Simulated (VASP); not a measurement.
# Al₂Pt: phonons at the zone centre

Al₂Pt, Fm-3m (no. 225), 3 atoms in the cell. LDA, zone-centre phonons; PAW potentials Pt, Al (LDA set).

Geometry: relaxed with this functional.

## Input

INCAR:
```
ALGO = Normal
EDIFF = 1E-7
ENCUT = 430
GGA = CA
IBRION = 6
ISIF = 2
ISMEAR = 1
KPAR = 4
LASPH = T
LCHARG = F
LREAL = F
LWAVE = F
NELM = 120
NFREE = 2
NSW = 1
POTIM = 0.015
PREC = Accurate
SIGMA = 0.2
```

KPOINTS:
```
Automatic mesh
0
Gamma
  16 16 16
  0 0 0
```

POSCAR:
```
Al2Pt
1.0
    0.0000000000      2.9294289941      2.9294289941
    2.9294289941      0.0000000000      2.9294289941
    2.9294289941      2.9294289941      0.0000000000
Pt Al
1 2
Direct
    0.0000000000      0.0000000000      0.0000000000
    0.7500000000      0.7500000000      0.7500000000
    0.2500000000      0.2500000000      0.2500000000
```

Commands:
```
cat potpaw_LDA.64/Pt/POTCAR potpaw_LDA.64/Al/POTCAR > POTCAR
mpirun -np 4 vasp_std > vasp.out
```

## Result

- Highest optical mode (cm⁻¹): 304
- Lowest optical mode (cm⁻¹, negative if imaginary): 243

Optical modes at the zone centre:

| cm⁻¹ |
|---|
| 243.0 |
| 243.0 |
| 243.0 |
| 304.4 |
| 304.4 |
| 304.4 |

Limits: the cell was relaxed beforehand at a higher cutoff and on a dense mesh; whether these settings would do for relaxing it wasn't tried.

VASP 6.6.1 took 90 s on 4 cores (Intel Xeon Platinum 8488C (Sapphire Rapids)), a shared host.
